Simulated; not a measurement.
Input

```yaml
crystal:
  lattice:
    - [2.7175247593, 0.0, 0.0]
    - [-1.3587623796, 2.353445477, 0.0]
    - [0.0, 0.0, 4.2844606214]
  atoms:
    - { symbol: Os, position: [0.3333333333, 0.6666666667, 0.25] }
    - { symbol: Os, position: [0.6666666667, 0.3333333333, 0.75] }
hamiltonian:
  xc: lda
  pseudopotentials:
    kind: paw
    paw:
      Os: "pseudopotentials/Os.paw"
basis:
  ecutwfc: 420
  fft_grid_basis: typed
kpoints:
  mp_grid: { grid: [13, 13, 8], shift: [0, 0, 0] }
magnetization:
  spin_polarized: false
scf:
  occupations: { method: methfessel_paxton, width: 0.1 }
  lower_state_search: "off"
output:
  stress: true
```

and its output:

```
Warning: the record states the generating functional pbe (its physics header spells it `PBE`), which answers neither for hamiltonian.xc's functional nor for the lda family's — results may be inconsistent (PPs are generated against a specific XC)
Engine: dft, aarch64-unknown-linux-gnu
Pseudopotentials: kind: paw
Pseudopotential: Os, paw, valence charge 16, recommended cutoff 420 eV (normal) 
Functional definition: SPW92
  exchange = slater_x
  correlation = pw_c
Crystal: 2 atoms, lattice volume = 27.401 Å³
Basis set: ecut = 420 eV, 537 PW (Γ)
Bands: 20, of which v1, the nominal top of the filled ones, is band 16 counted from 1 (15 counted from 0)
Symmetry: 24 space group operations
Space group: P63/mmc (ITA 194), of the structure as read, at distance tolerance 3.0e-5 Å
k-points: 105 of 1352
Non-local potential: Os, projectors of the file, l = 0: 3, l = 1: 2, l = 2: 2, l = 3: 1
PAW form: soft (Blöchl's): semilocal exchange-correlation on the pseudo side does not see the compensation charge
PAW frozen core: Os, regenerated for the run's functional, and the local potential with it (the file was generated under x = pbe(κ = 0.804, μ = 0.2195149727645171), c = pbe(β = 0.06672455060314922))
PAW one-centre angular grid: Os, 590 points (default); XC on 64 Gauss nodes
Initial density: superposition of atomic densities (neutral atoms: chi_scale 0, normalization atom), corrected by the library's trained network
Initial wavefunctions: pseudopotential atomic-orbital guess
Functional: x = slater, c = lda
SCF iter   1: F=—  HF=-22236.982223 eV  |F-HF|=—  |Δ(HF+E_count)|=         —  Δρ=9.80e-3  dr2=6.46e-3  ethr=1.77e-3  ⟨swp⟩=4.7  Hψ=8316  notcnv=0
SCF iter   2: F=—  HF=-22236.983395 eV  |F-HF|=—  |Δ(HF+E_count)|=   1.17e-3  S|Δr|=    0.00e0  Δρ=5.58e-3  dr2=2.06e-3  ethr=2.02e-5  ⟨swp⟩=2.0  Hψ=3469  notcnv=0
SCF iter   3: F=—  HF=-22236.983867 eV  |F-HF|=—  |Δ(HF+E_count)|=   4.71e-4  S|Δr|=    0.00e0  Δρ=2.42e-4  dr2=1.07e-5  ethr=6.45e-6  ⟨swp⟩=2.4  Hψ=2927  notcnv=0
SCF iter   4: F=—  HF=-22236.983863 eV  |F-HF|=—  |Δ(HF+E_count)|=   3.37e-6  S|Δr|=    0.00e0  Δρ=7.78e-5  dr2=3.85e-7  ethr=3.34e-8  ⟨swp⟩=2.6  Hψ=3570  notcnv=0
SCF iter   5: F=-22236.983863 eV  HF=-22236.983863 eV  |F-HF|=1.08e-9  |Δ(HF+E_count)|=   3.65e-8  S|Δr|=    0.00e0  Δρ=7.76e-6  dr2=6.19e-9  ethr=3.13e-10  ⟨swp⟩=4.0  Hψ=6745  notcnv=0
SCF 1 converged in 5 iterations: F = -22236.983863 eV  dr2 = 6.19e-9
SCF converged after 5 iterations
Stability not checked: this state was not tested for a lower state beside it, because cold or Methfessel-Paxton smearing, or corrected tetrahedra, fill the levels in a way that the test cannot read (fill_not_monotonic; see scf.lower_state_search)
Free energy (F): -22236.983863 eV
Harris-Foulkes:  -22236.983863 eV  (|F-HF|=1.08e-9)
Internal energy: -22236.983727 eV  (E = F + TS)
E sigma→0 (E₀):  -22236.983829 eV
Entropy (-TS):   -0.000136 eV (-0.068 meV/atom)
Fermi energy:    26.361488 eV
--- Per-component energies (eV) ---
  E_band       = -122.535242
  E_kinetic    = 1127.176513
  E_local      = -1540.653390  (includes V_loc(G=0)·N_el)
  E_nonlocal   = 10.472865
  E_hartree    = 640.838873
  E_xc         = -531.530492
  E_vxc        = -569.573228  (∫ρ·V_xc dr)
  E_paw        = -17495.442719  (= ΣΔE_a)
  E_vpaw       = -431.636096  (= ΣTr[D̂ρ^β])
  E_aug_tail   = -0.000167  (compensation charges beyond the density's cutoff)
  E_ewald      = -4448.570677
  E_core_change = 0.725468  (= ΣΔE_core)
  E_smearing   = -0.000136  (= −TS)
  E_closure    = 0.000000  (closes the sum)
  Σ components = -22236.983863   (vs F -22236.983863, Δ=0.00e0)
--- Stress (GPa, compression-positive) ---
        0.307324       0.000000       0.000000
        0.000000       0.307324       0.000000
        0.000000       0.000000      -0.808466
  P = ⅓ Tr σ = -0.0646 GPa (-0.646 kbar)
```

Command:

```sh
dft run input.yaml --threads 2 --pin off --max-ram 5120MiB --backend cpu --events-out ev --progress --plain --runs-dir out
```

On 2 threads of Arm Neoverse V2 (shared host) this took about 1 s of wall time and 1.9 s of CPU time, with 0.31 GiB at the peak.
